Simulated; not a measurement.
# FeN, one cell by several methods

```xyz
2
Lattice="0.0000 2.1117 2.1117 2.1117 0.0000 2.1117 2.1117 2.1117 0.0000" Properties=species:S:1:pos:R:3 pbc="T T T"
Fe    0.0000    0.0000    0.0000
N     1.0558    1.0558    1.0558
```

Atom numbers follow the list: Fe1, N2.

The cell was built from the zincblende type and relaxed in the same program, and has space group F-43m; it needn't be a known or the stable phase.

All numbers are computed: DFT, PBE, PAW with the program's default frozen-core files, scalar-relativistic; DFT, PBE, all-electron PAW with datasets made for the crystal, scalar-relativistic; DFT, PBE, all-electron LAPW, scalar-relativistic.

For PAW: a Γ-centred 13×13×13 k mesh, Fermi–Dirac smearing of 0.05 eV, cutoff 420 eV, spin-polarised from start moments Fe1 3 μB (the moments died away, and the run ended non-magnetic). The crystal-made all-electron datasets (AE datasets) take a cutoff of 540 eV at this cell. LAPW targets a basis error of 0.5 meV/atom. The runs share mesh, smearing and spin set-up. Plane-wave (PAW) pressures include the program's estimate of the Pulay term.

Stress and pressure are positive in compression.

Levels count from the Fermi level.

| quantity | PAW | AE datasets | LAPW |
| --- | --- | --- | --- |
| pressure (GPa) | 0.00 | -0.13 | -0.13 |
| highest filled level at L (eV) | -0.458 | -0.457 | -0.457 |
| lowest empty level at L (eV) | 2.400 | 2.398 | 2.398 |
| highest filled level at X (eV) | -0.602 | -0.599 | -0.599 |
| lowest empty level at X (eV) | 0.285 | 0.281 | 0.281 |
| highest filled level at K (eV) | -0.215 | -0.215 | -0.215 |
| lowest empty level at K (eV) | 0.876 | 0.878 | 0.878 |

PAW's pressure differs from the LAPW value by +0.13 GPa.

Time and hardware: 3 timed runs behind this (inputs of 2 atoms) took 30 s to 1.9 min of wall time each, on one thread of Arm Neoverse V1. Launch command: `dft run input.yaml --threads 1 --pin off --max-ram 3072MiB --backend cpu --events-out ev --progress --plain --runs-dir out`. The hosts were shared, so the times are rough. The program was a development build.
